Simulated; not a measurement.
Recipe of this trial structure of TlCrF₄: species swapped into a database cell of RbAlF4 (P4/mmm, No. 123), with Tl on the Rb sites and Cr on the Al sites. The dimensions are guesses.

```
Cr Tl F
1.0
     3.48945    0.00000    0.00000
     0.00000    3.48945    0.00000
     0.00000    0.00000    6.00293
Cr Tl F
1 1 4
Direct
  0.50000 0.50000 0.50000
  0.00000 0.00000 0.00000
  0.50000 0.50000 0.78163
  0.50000 0.50000 0.21837
  0.50000 0.00000 0.50000
  0.00000 0.50000 0.50000
```

All numbers below come from an electronic-structure code, DFT PBE, scalar-relativistic, plane waves, PAW. Cutoff 420 eV, Gaussian smearing, Γ-centred meshes. Cell and atoms relax first on a coarse mesh, the cell is then made exact in the group found at 0.06 to 0.08 Å, and last on a converged mesh; the steps can't lower the symmetry of their start. Collinear spin, starting moments Cr 3.0 μB.

A guess keeps its type if space group and coordination stay and the shape of the cell changes little (axis ratios within about 15 %, angles within 6°); the volume may change.

Task: Does this structure survive the relaxation?

Result: It keeps its type. The symmetry stays P4/mmm (No. 123). The volume per atom grows by 34.4 %, from 12.2 to 16.4 Å³. The shortest distance goes from 1.69 Å (Cr–F) to 1.90 Å (Cr–F). The ratio c/a of the conventional cell changes by a factor of 0.99. Counting neighbours within 15 % of an atom's shortest distance, the start has Cr 6, F 1/2, Tl 8 and the end Cr 6, F 1/2, Tl 8.

The last run used collinear spin, a 10×10×6 mesh (in the run's order of axes) for its 6-atom cell and Gaussian smearing of 0.02 eV. No dispersion correction is applied, so the spacing and binding between layers, chains or molecules are poorly described. Spin–orbit coupling, which can matter for Tl, is left out. No Hubbard U is applied to the 3d shell of Cr. The magnetic state reached may not be the lowest. A structure relaxed within its symmetry needn't be a true minimum. Another cell of the same search, in P2_1/m, lies 20 meV/atom lower, so this cell isn't the stable form at this level.

In counts of neighbours, a slash parts the counts of unlike sites.

Run times: 3 of the runs behind this (PBE cell relaxation; inputs of 6 to 12 atoms) needed 25 s to 14 min of wall time each, on one thread of Intel Xeon 6975P-C (Granite Rapids). Launch command: `dft run input.yaml --threads 1 --pin off --max-ram 2560MiB --backend cpu --events-out ev --progress --plain --runs-dir out`. The hosts were shared, so the times are rough. The program was a development build.
